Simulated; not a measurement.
An input:

```yaml
crystal:
  lattice:
    - [2.7480308684, 0.0, 0.0]
    - [0.0, 2.7480308684, 0.0]
    - [0.0, 0.0, 2.7480308684]
  atoms:
    - { symbol: As, position: [0.0, 0.0, 0.0] }
hamiltonian:
  xc: revpbe
  pseudopotentials:
    kind: paw
    paw:
      As: "pseudopotentials/As.paw"
basis:
  ecutwfc: 420
  fft_grid_basis: typed
kpoints:
  mp_grid: { grid: [19, 19, 19], shift: [0, 0, 0] }
magnetization:
  spin_polarized: false
scf:
  occupations: { method: fermi_dirac, width: 0.1 }
```

Output

```
Engine: dft, x86_64-unknown-linux-gnu
Pseudopotentials: kind: paw
Pseudopotential: As, paw, valence charge 15, recommended cutoff 420 eV (normal) 
Functional definition: revPBE
  parameter kappa = 1.245
  parameter beta = 0.06672455060314922
  exchange = pbe_x(kappa = kappa, mu = beta*pi^2/3)
  correlation = pbe_c(beta = beta)
Crystal: 1 atoms, lattice volume = 20.752 Å³
Basis set: ecut = 420 eV, 437 PW (Γ)
Bands: 12, of which v1, the nominal top of the filled ones, is band 8 counted from 1 (7 counted from 0)
Symmetry: 48 space group operations
Space group: Pm-3m (ITA 221), of the structure as read, at distance tolerance 2.7e-5 Å
k-points: 220 of 6859
Non-local potential: As, projectors of the file, l = 0: 2, l = 1: 2, l = 2: 3, l = 3: 1
PAW form: soft (Blöchl's): semilocal exchange-correlation on the pseudo side does not see the compensation charge
PAW frozen core: As, regenerated for the run's functional, and the local potential with it (the file was generated under x = pbe(κ = 0.804, μ = 0.2195149727645171), c = pbe(β = 0.06672455060314922))
PAW one-centre angular grid: As, 590 points (default); XC on 64 Gauss nodes
Initial density: superposition of atomic densities (neutral atoms: chi_scale 0, normalization atom), corrected by the library's trained network
Initial wavefunctions: pseudopotential atomic-orbital guess
Functional: x = revpbe(κ = 1.245, μ = 0.2195149727645171), c = pbe(β = 0.06672455060314922)
SCF iter   1: F=—  HF=-4860.174232 eV  |F-HF|=—  |Δ(HF+E_count)|=         —  Δρ=1.20e-3  dr2=1.24e-4  ethr=1.77e-3  ⟨swp⟩=5.1  Hψ=15867  notcnv=0
SCF iter   2: F=—  HF=-4860.174179 eV  |F-HF|=—  |Δ(HF+E_count)|=   5.30e-5  Δρ=7.75e-4  dr2=5.73e-5  ethr=8.30e-7  ⟨swp⟩=2.0  Hψ=6056  notcnv=0
SCF iter   3: F=—  HF=-4860.174256 eV  |F-HF|=—  |Δ(HF+E_count)|=   7.73e-5  Δρ=3.53e-4  dr2=1.35e-5  ethr=3.82e-7  ⟨swp⟩=2.1  Hψ=3051  notcnv=0
SCF iter   4: F=—  HF=-4860.174282 eV  |F-HF|=—  |Δ(HF+E_count)|=   2.57e-5  Δρ=2.50e-5  dr2=1.39e-7  ethr=8.97e-8  ⟨swp⟩=2.0  Hψ=3147  notcnv=0
iter 5 did not close the SCF: its close was put off for the readings that it lacked (scf_convergence_deferred on its scf_iter line)
SCF iter   5: F=-4860.174282 eV  HF=-4860.174282 eV  |F-HF|=1.79e-8  |Δ(HF+E_count)|=   6.18e-8  Δρ=8.34e-6  dr2=1.74e-8  ethr=9.28e-10  ⟨swp⟩=2.9  Hψ=4171  notcnv=0
SCF iter   6: F=-4860.174282 eV  HF=-4860.174282 eV  |F-HF|=7.81e-10  |Δ(HF+E_count)|=   9.99e-9  Δρ=1.73e-6  dr2=6.68e-10  ethr=1.16e-10  ⟨swp⟩=1.1  Hψ=7569  notcnv=0
SCF 1 converged in 6 iterations: F = -4860.174282 eV  dr2 = 6.68e-10
SCF converged after 6 iterations
Free energy (F): -4860.174282 eV
Harris-Foulkes:  -4860.174282 eV  (|F-HF|=7.81e-10)
Internal energy: -4860.159844 eV  (E = F + TS)
E sigma→0 (E₀):  -4860.167063 eV
Entropy (-TS):   -0.014438 eV (-14.438 meV/atom)
Fermi energy:    10.983921 eV
--- Per-component energies (eV) ---
  E_band       = -224.904255
  E_kinetic    = 101.781766
  E_local      = -1589.497151  (includes V_loc(G=0)·N_el)
  E_nonlocal   = -671.741184
  E_hartree    = 889.579929
  E_xc         = -79.006910
  E_vxc        = -78.845372  (∫ρ·V_xc dr)
  E_paw        = -1838.525335  (= ΣΔE_a)
  E_vpaw       = 234.236622  (= ΣTr[D̂ρ^β])
  E_aug_tail   = 0.000006  (compensation charges beyond the density's cutoff)
  E_ewald      = -1672.582651
  E_core_change = -0.168315  (= ΣΔE_core)
  E_smearing   = -0.014438  (= −TS)
  E_closure    = -0.000000  (closes the sum)
  Σ components = -4860.174282   (vs F -4860.174282, Δ=0.00e0)
```

The run behind this needed 0.74 s of wall time on 2 threads (processor not recorded). The program was a development build.
